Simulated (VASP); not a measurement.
# Li₂, atomisation energy: which settings are enough?

Li₂, molecule in box, 2 atoms in the cell. PBE; PAW potentials Li_sv (PBE set). VASP 6.6.1.

Wanted: atomisation energy within 0.03 eV.

Starting geometry: molecule relaxed first with the same functional.

The series start from Cutoff ENCUT (eV): 650; box of the atom (Å): 12; SIGMA of the atom: 0.002; ALGO of the atom: All; vacuum between images (Å): 10; LASPH: .TRUE.. Each series keeps the choices made before it, and each single choice may use up half of a tolerance. Times cover all steps of a run.

## Cutoff ENCUT (eV)

| Cutoff ENCUT (eV) | Atomisation energy (eV) | Time (s) |
|---|---|---|
| 500 | 0.859 | 122 |
| 575 | 0.860 | 136 |
| 650 | 0.861 | 192 |
| 1100 (reference) | 0.864 | 383 |

Chosen: 500, the loosest value from which every tighter one stays within half of the tolerance.

## Box of the atom (Å)

| Box of the atom (Å) | Atomisation energy (eV) | Time (s) |
|---|---|---|
| 8 | 0.676 | 71 |
| 10 | 0.832 | 110 |
| 12 | 0.859 | 122 |
| 15 (reference) | 0.864 | 228 |

Chosen: 12.

## SIGMA of the atom

| SIGMA of the atom | Atomisation energy (eV) | Time (s) |
|---|---|---|
| 0.1 | 0.859 | 134 |
| 0.05 | 0.859 | 142 |
| 0.01 | 0.859 | 126 |
| 0.002 (reference) | 0.859 | 122 |

Chosen: 0.1.

## ALGO of the atom

| ALGO of the atom | Atomisation energy (eV) | Time (s) |
|---|---|---|
| All | 0.859 | 134 |
| Normal | 0.859 | 120 |
| Normal, gentle mixing | 0.859 | 99 |
| Damped | 0.859 | 302 |

Chosen: All; no other choice that stays within half of the tolerance saves 30 % of the time.

## Vacuum between images (Å)

| Vacuum between images (Å) | Atomisation energy (eV) | Time (s) |
|---|---|---|
| 6 | 1.050 | 101 |
| 8 | 0.885 | 102 |
| 10 | 0.859 | 134 |
| 13 (reference) | 0.856 | 189 |

Chosen: 10.

## LASPH

| LASPH | Atomisation energy (eV) | Time (s) |
|---|---|---|
| .TRUE. | 0.859 | 134 |
| .FALSE. | 0.859 | 143 |

Chosen: .TRUE..

## All choices together

| Input | Atomisation energy (eV) |
|---|---|
| program defaults with spin kept, smaller boxes (naive) | 0.868 |
| chosen settings | 0.859 |
| reference settings throughout | 0.865 |

The tolerance is met.

## The input

INCAR.step1:
```
PREC     = Accurate       # precision mode
ENCUT    = 500            # plane-wave cutoff, eV
EDIFF    = 1E-6           # SCF threshold, eV
ISMEAR   = 0              # smearing method
SIGMA    = 0.1            # smearing width, eV
LREAL    = False          # projectors in reciprocal space
LASPH    = True           # aspherical terms in the spheres
ALGO     = All            # electronic algorithm
NELM     = 300            # most SCF steps
LWAVE    = False          # write WAVECAR
LCHARG   = False          # write CHGCAR
GGA      = PE             # functional
ISYM     = 0            
ISPIN    = 2              # spin polarisation
MAGMOM   = 1              # initial moments
ISEARCH  = 1            
LMAXMIX  = 4              # l up to which the mixer works
NBANDS   = 8              # bands
```

INCAR.step2:
```
PREC     = Accurate       # precision mode
ENCUT    = 500            # plane-wave cutoff, eV
EDIFF    = 1E-6           # SCF threshold, eV
ISMEAR   = 0              # smearing method
SIGMA    = 0.01           # smearing width, eV
LREAL    = False          # projectors in reciprocal space
LASPH    = True           # aspherical terms in the spheres
ALGO     = Normal         # electronic algorithm
NELM     = 120            # most SCF steps
LWAVE    = False          # write WAVECAR
LCHARG   = False          # write CHGCAR
GGA      = PE             # functional
ISYM     = 0            
IBRION   = 2              # ionic algorithm
NSW      = 40             # ionic steps
EDIFFG   = -0.01          # ionic threshold
```

KPOINTS:
```
Automatic mesh
0
Gamma
  1 1 1
  0 0 0
```

POSCAR.step1:
```
Li
1.0
   12.0000000000      0.0000000000      0.0000000000
    0.0000000000     12.4000000000      0.0000000000
    0.0000000000      0.0000000000     12.8000000000
Li
1
Direct
    0.5000000000      0.5000000000      0.5000000000
```

POSCAR.step2:
```
Li
1.0
   12.7400000000      0.0000000000      0.0000000000
    0.0000000000     12.7400000000      0.0000000000
    0.0000000000      0.0000000000     12.7400000000
Li
2
Direct
    0.4999997295      0.4999994748      0.3923157871
    0.5000002705      0.5000005252      0.6076842129
```

Commands (each step's output is kept before the next begins):
```
cat potpaw_PBE.64/Li_sv/POTCAR > POTCAR
cp INCAR.step1 INCAR
cp POSCAR.step1 POSCAR
mpirun -np 4 vasp_gam > vasp.out
rm WAVECAR CHG
cp INCAR.step2 INCAR
cp POSCAR.step2 POSCAR
mpirun -np 4 vasp_gam > vasp.out
```

The naive input happens to agree within the tolerance here, in 11 s.

The chosen input took VASP 6.6.1 134 s on 4 cores (Intel Xeon Platinum 8375C @ 2.90GHz (Ice Lake)), a shared host.

## An input that fails: free atom without spin

It runs to its end, but against the unchanged starting input it is off by 0.586 eV in the atomisation energy.

Changes against the starting input:
```
(step 1)
- ISPIN = 2
- MAGMOM = 1
```
